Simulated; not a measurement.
## Li$_{2}$O (Fm-3m): G0W0 and the starting functional

```
O Li
1.0
     0.00000    2.22915    2.22915
     2.22915    0.00000    2.22915
     2.22915    2.22915    0.00000
O Li
1 2
Cartesian
  0.0000 0.0000 0.0000
  1.1146 1.1146 1.1146
  3.3437 3.3437 3.3437
```

Held fixed:

```
datasets        : hard PAW set made for 700 eV
k mesh          : 4×4×4
empty bands     : 143
response cutoff : 200 eV
frequencies     : contour deformation
q → 0 term      : analytic weight of Carrier, Rohra and Görling
band sums       : cut at the band count
```

The gap is read from Γ to k = (0, -0.5, -0.5), linearised, between the Kohn-Sham band edges among the points solved. ε∞ is the electronic dielectric constant on this mesh. Wave cutoffs: 700, 700 eV in the order of the table.

Q: The orbitals come from PBE, r²SCAN in turn. Does G0W0 narrow the spread of the gaps between these starts?

A: The Kohn-Sham gaps spread over 0.74 eV and the G0W0 gaps over 0.38 eV, so the dependence on the start shrinks but stays.

```tsv
orbitals	KS gap (eV)	G0W0 gap (eV)	ε∞
PBE	5.19	7.62	2.8
r²SCAN	5.93	8.00	2.5
```

The cell is a model at fixed atoms and needn't be the relaxed known crystal. The PAW or pseudopotential files were made with PBE. Points k are given in fractions of the reciprocal vectors. The mesh is coarse, so these are values at the stated settings, not converged ones. Band sums or response are cut, so the gap isn't at its basis limit. The gap is read on the mesh, and the crystal's band edges can lie off it. With r²SCAN or HSE06 the Kohn-Sham levels are generalised ones.
